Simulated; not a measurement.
**MoPb: convergence with scf exx energy threshold**

Input of the first run (scf exx energy threshold 0.01); the others differ in this setting and in those tied to it:

The input input.yaml:

```yaml
crystal:
  lattice:
    - [0.0, 3.03945316, 3.03945316]
    - [3.03945316, 0.0, 3.03945316]
    - [3.03945316, 3.03945316, 0.0]
  atoms:
    - { symbol: Mo, position: [0.0, 0.0, 0.0] }
    - { symbol: Pb, position: [0.75, 0.75, 0.75] }
hamiltonian:
  xc: hse06
  pseudopotentials: { kind: paw, source: jth }
kpoints:
  mp_grid: { grid: [4, 4, 4] }
scf:
  occupations: { method: gaussian, width: 0.1 }
  exx: { energy_threshold: 0.01 }
output:
  forces: true
  stress: true
  eigenvalues: true
```

Potentials or basis: JTH PAW.

Command:

```sh
$ dft run input.yaml --threads 2 --pin off --max-ram 5632MiB --backend cpu --events-out ev --progress --plain --runs-dir out
```

The cell was built by a generator and needn't be a form met in nature.

Hardware: 2 threads of Intel(R) Xeon(R) Platinum 8488C (Sapphire Rapids), with other jobs on the host.

```
scf exx energy threshold  energy less the tightest run, at zero smearing (meV/atom)  SCF cycles  CPU time (s)  peak memory (GiB)
                    0.01                                                       0.00          25           320                2.9
                   0.001                                                       0.00          25           380                2.9
                  0.0001                                                       0.00          25           380                2.9
                   1e-05                                                       0.01          24           360                2.9
                   1e-06                                                       0.00          28           380                2.9
                   1e-07                                                       0.00          29           330                2.9
```

Against the tightest run, the energy stays within 1 meV/atom from 0.01 on. The tightest run that finished is the yardstick and may itself not be fully converged.

Caveat, for the tightest run too: the k mesh is coarse (spacing up to 0.45 Å⁻¹), so the values aren't converged, least of all with exact exchange. The run has no spin-orbit coupling, so splittings on Pb are missing.
